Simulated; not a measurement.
## Structure relaxation of TeRu₃

Theory: DFT PBE, scalar-relativistic, plane waves, PAW. Cutoff 420 eV, Γ-centred k mesh, Gaussian smearing, no spin polarisation in the final step.

TeRu₃ was placed on the Cu3Au (L1_2) structure type (Pm-3m, No. 221), with Te in place of Au, Ru in place of Cu, at a guessed volume.

```
Te Ru
1.0
     4.12465    0.00000    0.00000
     0.00000    4.12465    0.00000
     0.00000    0.00000    4.12465
Te Ru
1 3
Direct
  0.00000 0.00000 0.00000
  0.00000 0.50000 0.50000
  0.50000 0.00000 0.50000
  0.50000 0.50000 0.00000
```

Cell and atoms relax at zero pressure; the relaxation can't lower the symmetry of the start. After a coarse first stage the cell is made exact in the group found at 0.06 Å.

Energies over the elements count from the elements' standard structures at the same level, with no empirical corrections.

What does it relax into?

It keeps Pm-3m (No. 221). The result has the Cu3Au (L1_2) structure. Conventional cell: a = 3.957 Å. Te has 12 Ru at 2.80 Å; Ru has 4 Te at 2.80 Å and 8 Ru at 2.80 Å.

Space group Pm-3m (No. 221). a = 3.957 Å, b = 3.957 Å, c = 3.957 Å, α = 90.00°, β = 90.00°, γ = 90.00°
```tsv
atom	site	symmetry	x	y	z
Te	1a	m-3m	0.0000	0.0000	0.0000
Ru	3c	4/mm.m	0.0000	0.5000	0.5000
```

What are its volume, energy, density and gap?

The volume per atom is 15.49 Å³. The density is 11.55 g/cm³, the energy over the elements is 0.42 eV/atom and the gap on the 12×12×12 mesh is 0 eV (a metal).

The final run used a 12×12×12 mesh on its 4-atom cell and 0.10 eV smearing. For metals, differences of a few meV/atom aren't resolved. Spin–orbit coupling is left out. Symmetry constrained the relaxation, so the result can be a saddle point.

Cost: 3 runs of about 0.27 core-minutes in all, on Intel Xeon 6975P-C (Granite Rapids) (shared hosts).